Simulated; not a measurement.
Input file:

```yaml
crystal:
  lattice:
    - [3.8103162905, 0.0, 0.0]
    - [-1.9051581452, 3.299830704, 0.0]
    - [0.0, 0.0, 6.2148690526]
  atoms:
    - { symbol: Mn, position: [0.0, 0.0, 0.0], spin: 4.62 }
    - { symbol: Se, position: [0.6666666667, 0.3333333333, 0.25], spin: 0.12 }
    - { symbol: Mn, position: [0.3333333333, 0.6666666667, 0.5], spin: 4.62 }
    - { symbol: Se, position: [0.6666666667, 0.3333333333, 0.75], spin: 0.12 }
basis:
  ecutwfc: 420
kpoints:
  mp_grid: { grid: [12, 12, 6] }
hamiltonian:
  xc: pbe
scf:
  occupations: { method: gaussian, width: 0.1 }
output:
  forces: true
  stress: true
  eigenvalues: true
  populations: true
magnetization:
  spin_polarized: true
relax:
  adjacent_minimum: "off"
  f_tol: 0.01
  max_steps: 45
  cell: { stress_tol: 0.05 }
```

Command:
```bash
dft run input.yaml --threads 2 --pin off --max-ram 4096MiB --backend cpu --events-out ev --progress --plain --runs-dir out
```

These are results of DFT PBE, scalar-relativistic, plane waves, PAW, not measurements.

Part of what the program printed, abridged:

```
Pseudopotentials: kind: paw
Pseudopotential: Mn, paw, valence charge 15, recommended cutoff 420 eV (normal)
Pseudopotential: Se, paw, valence charge 16, recommended cutoff 420 eV (normal)
Functional definition: PBE
Crystal: 4 atoms, lattice volume = 78.142 Å³
Basis set: ecut = 420 eV, 1521 PW (Γ), exchange–correlation on 54×54×90 points (8 copies of the dense FFT grid, shifted against one another)
Bands: 43, of which v1, the nominal top of the filled ones, is band 31 counted from 1 (30 counted from 0)
Symmetry: 24 space group operations
Space group: P63/mmc (ITA 194), of the structure as read, at distance tolerance 4.3e-5 Å
Magnetic group: BNS 194.263 (UNI 1493), of the structure as read, at distance tolerance 4.3e-5 Å
k-points: 76 of 864
Initial density: superposition of atomic densities (chi_scale 0.1, normalization cell, long waves kept (reshape's long-wave potential 0.00 eV rms))
Starting moments: Σ|m| = 9.48 μB on 4 of 4 sites
Initial wavefunctions: pseudopotential atomic-orbital guess
Functional: x = pbe(κ = 0.804, μ = 0.21951497), c = pbe(β = 0.06672455)
SCF iter   1: F=—  HF=-18737.801896 eV  |F-HF|=—  |Δ(HF+E_count)|=         —  Δρ=7.92e-2 (↑7.51e-2 ↓7.92e-2) dr2=1.94e1  dr2_m=5.97e-2  M=8.428 μB ∫|m|=8.462 μB  β_m=0.30  ethr=3.10e-3  ⟨swp⟩=6.0  Hψ=22120  notcnv=0  defer=11
Mixer restart at iter 1: flushing history
spin=Collinear: Kerker preconditioning applied to the charge; magnetization (m = ρ↑ − ρ↓) channel mixes plain (no charge-response kernel on spin).
SCF iter   2: F=—  HF=-18736.599876 eV  |F-HF|=—  |Δ(HF+E_count)|=    1.20e0  Δρ=4.28e-2 (↑2.93e-2 ↓4.28e-2) dr2=5.68e0  dr2_m=5.62e-2  M=8.514 μB ∫|m|=8.564 μB  β_m=0.42  ethr=3.10e-3  ⟨swp⟩=3.0  Hψ=14411  notcnv=0  defer=612
SCF iter   3: F=—  HF=-18736.161591 eV  |F-HF|=—  |Δ(HF+E_count)|=   4.38e-1  Δρ=1.58e-2 (↑1.34e-2 ↓1.58e-2) dr2=7.09e-1  dr2_m=5.21e-2  M=8.529 μB ∫|m|=8.591 μB  β_m=0.65  ethr=3.10e-3  ⟨swp⟩=2.8  Hψ=10550  notcnv=0  defer=580
SCF iter   4: F=—  HF=-18736.116998 eV  |F-HF|=—  |Δ(HF+E_count)|=   4.46e-2  Δρ=9.10e-3 (↑6.28e-3 ↓9.10e-3) dr2=1.18e-1  dr2_m=3.36e-3  M=8.662 μB ∫|m|=8.718 μB  β_m=0.80  ethr=1.14e-3  ⟨swp⟩=3.0  Hψ=11278  notcnv=0  defer=572
SCF iter   5: F=—  HF=-18736.255848 eV  |F-HF|=—  |Δ(HF+E_count)|=         —  Δρ=5.72e-3 (↑2.60e-3 ↓5.72e-3) dr2=2.63e-2  dr2_m=8.80e-3  M=8.794 μB ∫|m|=8.854 μB  β_m=0.80  ethr=1.90e-4  ⟨swp⟩=2.0  Hψ=9147  notcnv=0  defer=564
Mixer restart at iter 5: flushing history
SCF iter   6: F=—  HF=-18736.284405 eV  |F-HF|=—  |Δ(HF+E_count)|=   2.86e-2  Δρ=2.90e-3 (↑2.62e-3 ↓2.90e-3) dr2=1.14e-2  dr2_m=4.06e-3  M=8.836 μB ∫|m|=8.899 μB  β_m=0.90  ethr=4.25e-5  ⟨swp⟩=2.6  Hψ=11748  notcnv=0  defer=560
SCF iter   7: F=—  HF=-18736.286474 eV  |F-HF|=—  |Δ(HF+E_count)|=   2.07e-3  Δρ=1.79e-3 (↑1.79e-3 ↓8.79e-4) dr2=6.20e-3  dr2_m=2.21e-4  M=8.857 μB ∫|m|=8.922 μB  β_m=0.77  ethr=1.83e-5  ⟨swp⟩=2.0  Hψ=11388  notcnv=0  defer=560
SCF iter   8: F=—  HF=-18736.282468 eV  |F-HF|=—  |Δ(HF+E_count)|=   4.01e-3  Δρ=1.01e-3 (↑5.09e-4 ↓1.01e-3) dr2=1.03e-3  dr2_m=9.19e-5  M=8.857 μB ∫|m|=8.922 μB  β_m=0.88  ethr=1.00e-5  ⟨swp⟩=2.0  Hψ=11985  notcnv=0  defer=560
SCF iter   9: F=—  HF=-18736.284321 eV  |F-HF|=—  |Δ(HF+E_count)|=   1.85e-3  Δρ=2.97e-4 (↑2.35e-4 ↓2.97e-4) dr2=1.12e-4  dr2_m=3.16e-5  M=8.843 μB ∫|m|=8.908 μB  β_m=0.89  ethr=1.67e-6  ⟨swp⟩=2.2  Hψ=10291  notcnv=0  defer=557
SCF iter  10: F=—  HF=-18736.284357 eV  |F-HF|=—  |Δ(HF+E_count)|=   3.67e-5  Δρ=1.12e-4 (↑1.06e-4 ↓1.12e-4) dr2=6.29e-5  dr2_m=1.41e-6  M=8.841 μB ∫|m|=8.906 μB  β_m=0.91  ethr=1.80e-7  ⟨swp⟩=2.0  Hψ=10506  notcnv=0  defer=557
SCF iter  11: F=—  HF=-18736.284363 eV  |F-HF|=—  |Δ(HF+E_count)|=   5.42e-6  Δρ=4.47e-5 (↑4.15e-5 ↓4.47e-5) dr2=8.60e-6  dr2_m=2.17e-8  M=8.841 μB ∫|m|=8.906 μB  β_m=0.95  ethr=1.01e-7  ⟨swp⟩=2.2  Hψ=8866  notcnv=0  defer=557
SCF iter  12: F=—  HF=-18736.284365 eV  |F-HF|=—  |Δ(HF+E_count)|=   2.52e-6  Δρ=1.76e-5 (↑1.51e-5 ↓1.76e-5) dr2=1.14e-6  dr2_m=2.81e-9  M=8.841 μB ∫|m|=8.906 μB  β_m=0.98  ethr=1.39e-8  ⟨swp⟩=2.0  Hψ=8245  notcnv=0  defer=557
SCF iter  13: F=—  HF=-18736.284366 eV  |F-HF|=—  |Δ(HF+E_count)|=   2.05e-7  Δρ=4.00e-6 (↑1.94e-6 ↓4.00e-6) dr2=2.97e-8  dr2_m=2.63e-9  M=8.841 μB ∫|m|=8.906 μB  β_m=0.99  ethr=1.84e-9  ⟨swp⟩=2.0  Hψ=8232  notcnv=0  defer=557
SCF iter  14: F=-18736.284366 eV  HF=-18736.284366 eV  |F-HF|=4.58e-10  |Δ(HF+E_count)|=   9.14e-9  Δρ=5.99e-7 (↑5.11e-7 ↓5.99e-7) dr2=1.17e-9  dr2_m=3.47e-11  M=8.841 μB ∫|m|=8.906 μB  ethr=4.79e-11  ⟨swp⟩=8.8  Hψ=27638  notcnv=0
SCF 1 converged in 14 iterations: F = -18736.284366 eV  dr2 = 1.17e-9
relax step   1: F+E_penalty+E_count = -18736.28436555 eV  Δ(F+E_penalty+E_count) = +0.000e0 eV  max|allowed force component| = 2.313e-17 eV/Å  Δτ_max = 0.0000 Å  P = +1.358 GPa  Ω = 78.142 Å³  (14 SCF iters, dr2 threshold 1.00e-7 eV, accepted)
Crystal: 4 atoms, lattice volume = 79.058 Å³
Basis set: ecut = 420 eV, 1581 PW (Γ), exchange–correlation on 54×54×90 points (8 copies of the dense FFT grid, shifted against one another)
Initial density: handed on by an earlier stage of this run
Starting moments: Σ|m| = 9.48 μB on 4 of 4 sites; this step starts from the density that it was given
Initial wavefunctions: those handed on with the density
SCF iter   1: F=—  HF=-18736.460543 eV  |F-HF|=—  |Δ(HF+E_count)|=         —  Δρ=4.22e-3 (↑2.19e-3 ↓4.22e-3) dr2=1.83e-2  dr2_m=3.09e-3  M=8.910 μB ∫|m|=8.953 μB  β_m=0.30  ethr=2.90e-5  ⟨swp⟩=2.0  Hψ=37176  notcnv=0
spin=Collinear: Kerker preconditioning applied to the charge; magnetization (m = ρ↑ − ρ↓) channel mixes plain (no charge-response kernel on spin).
SCF iter   2: F=—  HF=-18736.462913 eV  |F-HF|=—  |Δ(HF+E_count)|=   2.37e-3  Δρ=3.04e-3 (↑1.49e-3 ↓3.04e-3) dr2=8.27e-3  dr2_m=2.02e-3  M=8.917 μB ∫|m|=8.959 μB  β_m=0.58  ethr=2.90e-5  ⟨swp⟩=2.0  Hψ=7626  notcnv=0
SCF iter   3: F=—  HF=-18736.464782 eV  |F-HF|=—  |Δ(HF+E_count)|=   1.87e-3  Δρ=8.03e-4 (↑4.65e-4 ↓8.03e-4) dr2=1.31e-3  dr2_m=1.17e-4  M=8.929 μB ∫|m|=8.971 μB  β_m=0.63  ethr=1.33e-5  ⟨swp⟩=2.0  Hψ=8603  notcnv=0
SCF iter   4: F=—  HF=-18736.464494 eV  |F-HF|=—  |Δ(HF+E_count)|=   2.87e-4  Δρ=3.11e-4 (↑3.09e-4 ↓3.11e-4) dr2=1.17e-4  dr2_m=7.16e-6  M=8.931 μB ∫|m|=8.972 μB  β_m=0.82  ethr=2.11e-6  ⟨swp⟩=2.0  Hψ=9074  notcnv=0
SCF iter   5: F=—  HF=-18736.464690 eV  |F-HF|=—  |Δ(HF+E_count)|=   1.96e-4  Δρ=1.48e-4 (↑6.73e-5 ↓1.48e-4) dr2=2.18e-5  dr2_m=2.31e-6  M=8.926 μB ∫|m|=8.968 μB  β_m=0.91  ethr=1.89e-7  ⟨swp⟩=2.0  Hψ=10101  notcnv=0
SCF iter   6: F=—  HF=-18736.464715 eV  |F-HF|=—  |Δ(HF+E_count)|=   2.48e-5  Δρ=1.97e-5 (↑1.97e-5 ↓1.69e-5) dr2=6.16e-7  dr2_m=6.43e-8  M=8.926 μB ∫|m|=8.967 μB  β_m=0.81  ethr=3.51e-8  ⟨swp⟩=2.0  Hψ=11037  notcnv=0
SCF iter   7: F=—  HF=-18736.464714 eV  |F-HF|=—  |Δ(HF+E_count)|=   6.99e-7  Δρ=1.21e-5 (↑1.21e-5 ↓1.20e-5) dr2=5.19e-7  dr2_m=2.02e-8  M=8.925 μB ∫|m|=8.967 μB  β_m=0.85  ethr=9.93e-10  ⟨swp⟩=2.2  Hψ=10776  notcnv=0
SCF iter   8: F=-18736.464714 eV  HF=-18736.464714 eV  |F-HF|=1.14e-8  |Δ(HF+E_count)|=   1.47e-9  Δρ=4.86e-6 (↑4.86e-6 ↓4.32e-6) dr2=3.86e-8  dr2_m=6.12e-9  M=8.925 μB ∫|m|=8.967 μB  ethr=6.45e-10  ⟨swp⟩=3.1  Hψ=22312  notcnv=0
   ...
SCF iter   5: F=—  HF=-18736.505489 eV  |F-HF|=—  |Δ(HF+E_count)|=   9.54e-6  Δρ=4.70e-5 (↑2.00e-5 ↓4.70e-5) dr2=1.92e-6  dr2_m=5.14e-7  M=8.898 μB ∫|m|=8.932 μB  β_m=0.78  ethr=3.03e-9  ⟨swp⟩=2.0  Hψ=11288  notcnv=0
SCF iter   6: F=—  HF=-18736.505495 eV  |F-HF|=—  |Δ(HF+E_count)|=   6.22e-6  Δρ=5.19e-5 (↑5.19e-5 ↓1.22e-5) dr2=9.40e-7  dr2_m=6.68e-7  M=8.899 μB ∫|m|=8.933 μB  β_m=0.69  ethr=3.03e-9  ⟨swp⟩=2.5  Hψ=11864  notcnv=0
SCF iter   7: F=—  HF=-18736.505495 eV  |F-HF|=—  |Δ(HF+E_count)|=   1.16e-7  Δρ=7.08e-6 (↑4.44e-6 ↓7.08e-6) dr2=3.24e-8  dr2_m=1.90e-8  M=8.899 μB ∫|m|=8.933 μB  β_m=0.80  ethr=1.52e-9  ⟨swp⟩=2.0  Hψ=10864  notcnv=0
SCF iter   8: F=-18736.505495 eV  HF=-18736.505495 eV  |F-HF|=1.82e-9  |Δ(HF+E_count)|=   1.21e-7  Δρ=1.11e-6 (↑1.11e-6 ↓9.67e-7) dr2=6.77e-10  dr2_m=5.91e-10  M=8.899 μB ∫|m|=8.933 μB  ethr=5.23e-11  ⟨swp⟩=2.8  Hψ=26054  notcnv=0
SCF 3 converged in 8 iterations: F = -18736.505495 eV  dr2 = 6.77e-10
relax step   3: F+E_penalty+E_count = -18736.50549509 eV  Δ(F+E_penalty+E_count) = -4.078e-2 eV  max|allowed force component| = 4.048e-17 eV/Å  Δτ_max = 0.0000 Å  P = -0.423 GPa  Ω = 78.477 Å³  energy of the carried Pulay correction = -1.032e-4 eV  (8 SCF iters, dr2 threshold 4.00e-7 eV, accepted)
Crystal: 4 atoms, lattice volume = 78.072 Å³
SCF iter   1: F=—  HF=-18736.506278 eV  |F-HF|=—  |Δ(HF+E_count)|=         —  Δρ=5.39e-4 (↑4.49e-4 ↓5.39e-4) dr2=2.04e-4  dr2_m=1.47e-4  M=8.881 μB ∫|m|=8.915 μB  β_m=0.65  ethr=3.11e-7  ⟨swp⟩=3.1  Hψ=34250  notcnv=0
SCF iter   2: F=—  HF=-18736.506316 eV  |F-HF|=—  |Δ(HF+E_count)|=   3.77e-5  Δρ=3.59e-4 (↑3.59e-4 ↓1.59e-4) dr2=3.64e-5  dr2_m=4.26e-5  M=8.881 μB ∫|m|=8.915 μB  β_m=0.52  ethr=3.11e-7  ⟨swp⟩=2.0  Hψ=8667  notcnv=0
SCF iter   3: F=—  HF=-18736.506309 eV  |F-HF|=—  |Δ(HF+E_count)|=   6.60e-6  Δρ=1.36e-4 (↑4.12e-5 ↓1.36e-4) dr2=1.27e-5  dr2_m=4.36e-6  M=8.881 μB ∫|m|=8.915 μB  β_m=0.52  ethr=5.88e-8  ⟨swp⟩=2.0  Hψ=11217  notcnv=0
SCF iter   4: F=—  HF=-18736.506324 eV  |F-HF|=—  |Δ(HF+E_count)|=   1.55e-5  Δρ=5.61e-5 (↑5.61e-5 ↓3.72e-5) dr2=4.26e-7  dr2_m=1.47e-6  M=8.880 μB ∫|m|=8.914 μB  β_m=0.59  ethr=2.05e-8  ⟨swp⟩=2.0  Hψ=11130  notcnv=0
SCF iter   5: F=—  HF=-18736.506328 eV  |F-HF|=—  |Δ(HF+E_count)|=   3.94e-6  Δρ=1.20e-5 (↑8.59e-6 ↓1.20e-5) dr2=2.42e-7  dr2_m=1.54e-8  M=8.880 μB ∫|m|=8.914 μB  β_m=0.59  ethr=6.87e-10  ⟨swp⟩=2.0  Hψ=11133  notcnv=0
SCF iter   6: F=—  HF=-18736.506329 eV  |F-HF|=—  |Δ(HF+E_count)|=   6.86e-7  Δρ=8.18e-6 (↑3.25e-6 ↓8.18e-6) dr2=8.07e-8  dr2_m=1.12e-8  M=8.880 μB ∫|m|=8.914 μB  β_m=0.79  ethr=3.91e-10  ⟨swp⟩=2.5  Hψ=10991  notcnv=0
SCF iter   7: F=-18736.506330 eV  HF=-18736.506330 eV  |F-HF|=3.06e-9  |Δ(HF+E_count)|=   4.92e-7  Δρ=1.92e-6 (↑1.92e-6 ↓1.01e-6) dr2=6.21e-9  dr2_m=3.25e-10  M=8.879 μB ∫|m|=8.913 μB  ethr=1.30e-10  ⟨swp⟩=2.3  Hψ=22728  notcnv=0
SCF 4 converged in 7 iterations: F = -18736.506330 eV  dr2 = 6.21e-9
relax step   4: F+E_penalty+E_count = -18736.50632952 eV  Δ(F+E_penalty+E_count) = -8.344e-4 eV  max|allowed force component| = 3.123e-17 eV/Å  Δτ_max = 0.0000 Å  P = -0.155 GPa  Ω = 78.072 Å³  energy of the carried Pulay correction = -9.363e-6 eV  (7 SCF iters, dr2 threshold 4.00e-7 eV, accepted)
Crystal: 4 atoms, lattice volume = 77.871 Å³
SCF iter   1: F=—  HF=-18736.506453 eV  |F-HF|=—  |Δ(HF+E_count)|=         —  Δρ=2.53e-4 (↑2.07e-4 ↓2.53e-4) dr2=4.64e-5  dr2_m=3.25e-5  M=8.871 μB ∫|m|=8.905 μB  β_m=0.65  ethr=6.89e-8  ⟨swp⟩=3.5  Hψ=32591  notcnv=0
SCF iter   2: F=—  HF=-18736.506470 eV  |F-HF|=—  |Δ(HF+E_count)|=   1.71e-5  Δρ=1.83e-4 (↑1.83e-4 ↓7.74e-5) dr2=9.29e-6  dr2_m=1.07e-5  M=8.871 μB ∫|m|=8.905 μB  β_m=0.52  ethr=6.89e-8  ⟨swp⟩=2.5  Hψ=10198  notcnv=0
SCF iter   3: F=—  HF=-18736.506469 eV  |F-HF|=—  |Δ(HF+E_count)|=   9.35e-7  Δρ=6.83e-5 (↑1.96e-5 ↓6.83e-5) dr2=3.85e-6  dr2_m=9.22e-7  M=8.870 μB ∫|m|=8.905 μB  β_m=0.51  ethr=1.50e-8  ⟨swp⟩=2.0  Hψ=11270  notcnv=0
SCF iter   4: F=—  HF=-18736.506473 eV  |F-HF|=—  |Δ(HF+E_count)|=   4.57e-6  Δρ=2.64e-5 (↑2.64e-5 ↓2.02e-5) dr2=8.86e-8  dr2_m=3.67e-7  M=8.870 μB ∫|m|=8.904 μB  β_m=0.59  ethr=6.21e-9  ⟨swp⟩=2.0  Hψ=11099  notcnv=0
SCF iter   5: F=—  HF=-18736.506475 eV  |F-HF|=—  |Δ(HF+E_count)|=   1.32e-6  Δρ=6.61e-6 (↑4.29e-6 ↓6.61e-6) dr2=6.35e-8  dr2_m=5.97e-9  M=8.870 μB ∫|m|=8.904 μB  β_m=0.62  ethr=1.43e-10  ⟨swp⟩=2.0  Hψ=10983  notcnv=0
SCF iter   6: F=—  HF=-18736.506475 eV  |F-HF|=—  |Δ(HF+E_count)|=   2.30e-7  Δρ=4.53e-6 (↑1.68e-6 ↓4.53e-6) dr2=2.50e-8  dr2_m=3.29e-9  M=8.870 μB ∫|m|=8.904 μB  β_m=0.81  ethr=1.02e-10  ⟨swp⟩=2.2  Hψ=9848  notcnv=0
SCF iter   7: F=-18736.506475 eV  HF=-18736.506475 eV  |F-HF|=2.19e-9  |Δ(HF+E_count)|=   1.23e-7  Δρ=1.18e-6 (↑1.18e-6 ↓1.01e-6) dr2=3.33e-9  dr2_m=4.17e-11  M=8.870 μB ∫|m|=8.904 μB  ethr=4.03e-11  ⟨swp⟩=2.8  Hψ=23553  notcnv=0
SCF 5 converged in 7 iterations: F = -18736.506475 eV  dr2 = 3.33e-9
relax step   5: F+E_penalty+E_count = -18736.50647491 eV  Δ(F+E_penalty+E_count) = -1.454e-4 eV  max|allowed force component| = 1.850e-17 eV/Å  Δτ_max = 0.0000 Å  P = -0.003 GPa  Ω = 77.871 Å³  energy of the carried Pulay correction = +3.760e-5 eV  (7 SCF iters, dr2 threshold 8.69e-8 eV, accepted)
Basis set: ecut = 420 eV, 1523 PW (Γ), exchange–correlation on 50×50×90 points (8 copies of the dense FFT grid, shifted against one another)
Initial wavefunctions: pseudopotential atomic-orbital guess (no wavefunctions were taken with the density)
SCF iter   1: F=—  HF=-18736.504434 eV  |F-HF|=—  |Δ(HF+E_count)|=         —  Δρ=3.54e-4 (↑3.54e-4 ↓3.50e-4) dr2=1.13e-5  dr2_m=1.04e-6  M=8.870 μB ∫|m|=8.904 μB  β_m=0.65  ethr=4.25e-8  ⟨swp⟩=3.0  Hψ=41231  notcnv=0
SCF iter   2: F=—  HF=-18736.506441 eV  |F-HF|=—  |Δ(HF+E_count)|=   2.01e-3  Δρ=1.25e-4 (↑1.25e-4 ↓1.22e-4) dr2=1.76e-6  dr2_m=1.62e-7  M=8.870 μB ∫|m|=8.904 μB  β_m=0.57  ethr=1.82e-8  ⟨swp⟩=2.0  Hψ=8194  notcnv=0
SCF iter   3: F=—  HF=-18736.506694 eV  |F-HF|=—  |Δ(HF+E_count)|=   2.52e-4  Δρ=4.87e-5 (↑4.87e-5 ↓3.86e-5) dr2=5.46e-7  dr2_m=1.46e-7  M=8.870 μB ∫|m|=8.904 μB  β_m=0.51  ethr=2.83e-9  ⟨swp⟩=2.0  Hψ=11148  notcnv=0
SCF iter   4: F=—  HF=-18736.506720 eV  |F-HF|=—  |Δ(HF+E_count)|=   2.63e-5  Δρ=1.17e-5 (↑9.26e-6 ↓1.17e-5) dr2=5.54e-8  dr2_m=1.89e-8  M=8.870 μB ∫|m|=8.904 μB  β_m=0.67  ethr=8.80e-10  ⟨swp⟩=2.0  Hψ=9587  notcnv=0
SCF iter   5: F=—  HF=-18736.506722 eV  |F-HF|=—  |Δ(HF+E_count)|=   1.54e-6  Δρ=5.93e-6 (↑5.93e-6 ↓5.89e-6) dr2=1.36e-8  dr2_m=1.94e-8  M=8.870 μB ∫|m|=8.904 μB  β_m=0.80  ethr=8.93e-11  ⟨swp⟩=2.0  Hψ=10220  notcnv=0
SCF iter   6: F=—  HF=-18736.506722 eV  |F-HF|=—  |Δ(HF+E_count)|=   1.96e-7  Δρ=2.64e-6 (↑2.64e-6 ↓5.51e-7) dr2=4.28e-9  dr2_m=1.24e-9  M=8.870 μB ∫|m|=8.904 μB  β_m=0.81  ethr=2.19e-11  ⟨swp⟩=2.0  Hψ=11070  notcnv=0
SCF iter   7: F=—  HF=-18736.506722 eV  |F-HF|=—  |Δ(HF+E_count)|=  3.17e-10  Δρ=5.98e-7 (↑5.98e-7 ↓2.48e-7) dr2=3.49e-10  dr2_m=3.45e-11  M=8.870 μB ∫|m|=8.904 μB  β_m=0.81  ethr=6.90e-12  ⟨swp⟩=2.2  Hψ=10490  notcnv=0
SCF iter   8: F=—  HF=-18736.506719 eV  |F-HF|=—  |Δ(HF+E_count)|=   3.29e-6  Δρ=4.19e-8 (↑4.19e-8 ↓3.98e-8) dr2=2.39e-12  dr2_m=3.95e-13  M=8.870 μB ∫|m|=8.904 μB  β_m=0.89  ethr=1.00e-12  ⟨swp⟩=2.1  Hψ=10201  notcnv=0
SCF iter   9: F=-18736.506719 eV  HF=-18736.506719 eV  |F-HF|=3.64e-12  |Δ(HF+E_count)|=  1.09e-11  Δρ=4.51e-8 (↑1.42e-8 ↓4.51e-8) dr2=3.04e-12  dr2_m=3.51e-13  M=8.870 μB ∫|m|=8.904 μB  ethr=1.00e-12  ⟨swp⟩=2.8  Hψ=19002  notcnv=0
SCF 6 converged in 9 iterations: F = -18736.506719 eV  dr2 = 3.04e-12
WARN: an SCF from ferrimagnetic starting moments (-4.62, 0.12, 4.62, 0.12 Bohr magnetons, atom by atom) was not made, by what the run has read of turns of its moments that order reads lower: the deck asks for what bars it, or types moments that do (magnetization.spin_polarized, in the input reference, names some of the keys), or the run goes by scf.lower_state_search: light, the default, which as a rule tries one only behind a close that has lost an order of both signs, or on which an open d or half-filled 4f shell of a PAW file has lost a moment that was set nearer to Hund's than to what is left; or, under a Hubbard U, one that names an f shell that the input leaves bare beside given moment ...
SCF converged after 9 iterations
Magnetization: 8.8696 μB (35.4348 up, 26.5652 down)
Absolute magnetization: 8.8998 μB (∫|ρ↑−ρ↓|, with the PAW one-centre terms)
Spin contamination: 0.1573 ħ² per cell (⟨S²⟩ above its minimum at these occupations)
Per-site moments (μB) at R_I (Å): [(4.09127112, 1.11315460), (0.05433109, 1.11315460), (4.09127112, 1.11315460), (0.05433109, 1.11315460)]
Free energy (F): -18736.506719 eV
Harris-Foulkes:  -18736.506719 eV  (|F-HF|=3.64e-12)
Internal energy: -18736.497127 eV  (E = F + TS)
E sigma→0 (E₀):  -18736.501923 eV
Entropy (-TS):   -0.009592 eV (-2.398 meV/atom)
Fermi energy:    11.634585 eV
--- Per-component energies (eV) ---
  E_band       = -1265.847958
  E_kinetic    = 838.606871
  E_local      = -8709.089281  (includes V_loc(G=0)·N_el)
  E_nonlocal   = -687.085720
  E_hartree    = 3977.035809
  E_xc         = -430.943778
  E_vxc        = -480.920903  (∫ρ·V_xc dr)
  E_paw        = -6436.895505  (= ΣΔE_a)
  E_vpaw       = -181.429415  (= ΣTr[D̂ρ^β])
  E_aug_tail   = -0.001080  (compensation charges beyond the density's cutoff)
  E_ewald      = -7288.124443
  E_smearing   = -0.009592  (= −TS)
--- Forces (eV/Å), atoms counted from 1 ---
  atom   1  Mn     0.00000000     0.00000000     0.00000000
  atom   2  Se     0.00000000     0.00000000     0.00000000
  atom   3  Mn     0.00000000     0.00000000     0.00000000
  atom   4  Se     0.00000000     0.00000000     0.00000000
--- Stress (GPa, compression-positive) ---
       -0.001674       0.000000       0.000000
        0.000000      -0.001674       0.000000
        0.000000       0.000000       0.041598
  P = ⅓ Tr σ = 0.0127 GPa (0.127 kbar)
--- Band table (eV; the first three rows and the last of 152) ---
  k-point 0 ↑: bands = ["-70.1767", "-70.1766", "-38.9866", "-38.9832", "-38.9072", "-38.9072", "-38.9061", "-38.9061", "-36.4042", "-36.4009", "-36.3991", "-36.3991", "-36.3990", "-36.3990", "-36.3757", "-36.3757", "-36.3755", "-36.3755", "-3.1592", "-1.9951", "4.2875", "7.6276", "7.6276", "8.1197", "8.1510", "8.1510", "8.4108", "8.4108", "8.4874", "8.4874", "8.8523", "10.0006", "11.4855", "11.4855", "11.7913", "11.7913", "12.5203", "16.1892", "17.6416", "17.6416", "17.7928", "17.9294", "21.5179"]
  k-point 1 ↑: bands = ["-70.1767", "-70.1766", "-38.9863", "-38.9834", "-38.9071", "-38.9071", "-38.9062", "-38.9062", "-36.4040", "-36.4011", "-36.3991", "-36.3991", "-36.3990", "-36.3990", "-36.3757", "-36.3757", "-36.3755", "-36.3755", "-3.0984", "-2.0988", "4.5387", "7.6418", "7.6418", "7.9404", "8.0564", "8.0564", "8.4857", "8.4857", "8.5116", "8.5116", "8.8545", "9.5534", "11.4865", "11.4865", "11.7449", "11.7449", "12.9990", "15.7939", "17.8162", "17.8162", "18.2581", "18.2923", "20.7921"]
  k-point 2 ↑: bands = ["-70.1767", "-70.1766", "-38.9857", "-38.9840", "-38.9069", "-38.9069", "-38.9064", "-38.9064", "-36.4034", "-36.4017", "-36.3991", "-36.3991", "-36.3990", "-36.3990", "-36.3757", "-36.3757", "-36.3756", "-36.3756", "-2.9233", "-2.3555", "5.2267", "7.2422", "7.6890", "7.6890", "7.9057", "7.9057", "8.5642", "8.5642", "8.5742", "8.5742", "8.8656", "9.0663", "11.4999", "11.4999", "11.6419", "11.6419", "13.7772", "15.1340", "18.2984", "18.2984", "19.0990", "19.1667", "19.8507"]
  k-point 75 ↓: bands = ["-65.7578", "-65.7578", "-36.3937", "-36.3937", "-36.3886", "-36.3886", "-36.3873", "-36.3873", "-36.3565", "-36.3565", "-36.3561", "-36.3561", "-34.6266", "-34.6266", "-34.5858", "-34.5858", "-34.5841", "-34.5841", "-1.4749", "-1.4749", "6.6328", "6.6328", "7.0853", "7.0853", "7.8548", "7.8548", "12.2633", "12.2633", "12.5121", "12.5121", "12.7384", "12.7384", "13.0268", "13.0268", "13.7032", "13.7032", "15.9975", "15.9975", "17.7229", "17.7229", "20.7765", "20.7765", "21.1764"]
--- Relaxed structure (5 steps of the walk, 5 accepted, 1 SCFs on fresh bases) ---
  F+E_penalty+E_count = -18736.50671864 eV   max|allowed force component| = 1.850e-17 eV/Å   (the final SCF, on the basis selected at the relaxed cell)
  cell:  # Å, volume = 77.8710 Å³
    - [3.65856245, 0.0, 0.0]
    - [-1.82928122, 3.16840802, 0.0]
    - [0.0, 0.0, 6.71775528]
  atoms:
    - { symbol: Mn, position: [0.0, 0.0, 0.0] }
    - { symbol: Se, position: [0.66666666, 0.33333333, 0.25] }
    - { symbol: Mn, position: [0.33333333, 0.66666666, 0.5] }
    - { symbol: Se, position: [0.66666666, 0.33333333, 0.75] }
--- Löwdin populations: 4 sites ---
  site symbol q [e]    m [muB]
     0     Mn     14.0977     4.2914
     1     Se     16.7304     0.1219
     2     Mn     14.0977     4.2914
     3     Se     16.7304     0.1219
  spilling = 0.005544 (of n_electrons = 62.000000)
```

The relaxation met its thresholds.

The run took 120 s on 2 threads of Arm Neoverse V2, on a shared host, peak memory 0.64 GiB.

The state reached may not be the lowest one. The program reads another magnetic order as possibly lower. Moments started parallel, and an antiferromagnetic order may lie lower.